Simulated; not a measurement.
Is this ZnBr2 structure stable?

The cell was found from a structure generator's guess, not taken from experiment.

Theory: DFT PBE, scalar-relativistic, plane waves, PAW. Plane waves to 420 eV, a 4×4×4 mesh through Γ for the 12-atom cell and 0.02 eV Gaussian smearing; no spin polarisation.

```cif
data_structure
_symmetry_space_group_name_H-M 'P 1'
_symmetry_Int_Tables_number 1
_cell_length_a 7.8472
_cell_length_b 6.6156
_cell_length_c 7.8874
_cell_angle_alpha 90.000
_cell_angle_beta 98.787
_cell_angle_gamma 90.000
_cell_volume 404.66
loop_
_atom_site_label
_atom_site_type_symbol
_atom_site_fract_x
_atom_site_fract_y
_atom_site_fract_z
_atom_site_occupancy
Zn1 Zn 0.95730 0.22418 0.65220 1
Zn2 Zn 0.04270 0.72418 0.34780 1
Zn3 Zn 0.35890 0.02207 0.05325 1
Zn4 Zn 0.64110 0.52207 0.94675 1
Br1 Br 0.11553 0.37694 0.44185 1
Br2 Br 0.88447 0.87694 0.55815 1
Br3 Br 0.11908 0.24635 0.94277 1
Br4 Br 0.67275 0.37129 0.66747 1
Br5 Br 0.32725 0.87129 0.33253 1
Br6 Br 0.88092 0.74635 0.05723 1
Br7 Br 0.59957 0.25891 0.15078 1
Br8 Br 0.40043 0.75891 0.84922 1
```

The zero of energy is the elements' standard structures at the same level; no fitted shifts are applied. The references include crystalline Br.

Question: These tests were run: energy against the elements; phonons at Γ; elastic tensor. What do they show?

Answer:

```tsv
test	result
energy against the elements	−0.884 eV/atom
phonons at Γ	lowest optical mode 22 cm⁻¹
elastic tensor	least eigenvalue 4 GPa
```

It fails none of these tests. Other phases of the system weren't compared here, so this isn't yet thermodynamic stability. Phonons away from Γ weren't computed.

The reference form of Br is held partly by dispersion forces, which this level lacks. The run for the phonons used a 4×4×4 k mesh. The run for the elastic tensor used a 4×4×4 k mesh.

Wall time of the runs, where recorded: PBE single point (12 atoms), 1.7 s; PBE cell relaxation (12 atoms), 13 s; PBE phonon run, 4.1 min; PBE elastic-constant run (12 atoms), 10 min. They ran on 4 threads of AMD EPYC 9R45 (Zen 5). Launch command: `dft run input.yaml --threads 4 --pin off --max-ram 8192MiB --backend cpu --events-out ev --progress --plain --runs-dir out`. This isn't a like-for-like benchmark. The hosts were shared with other jobs. The program was a development build.
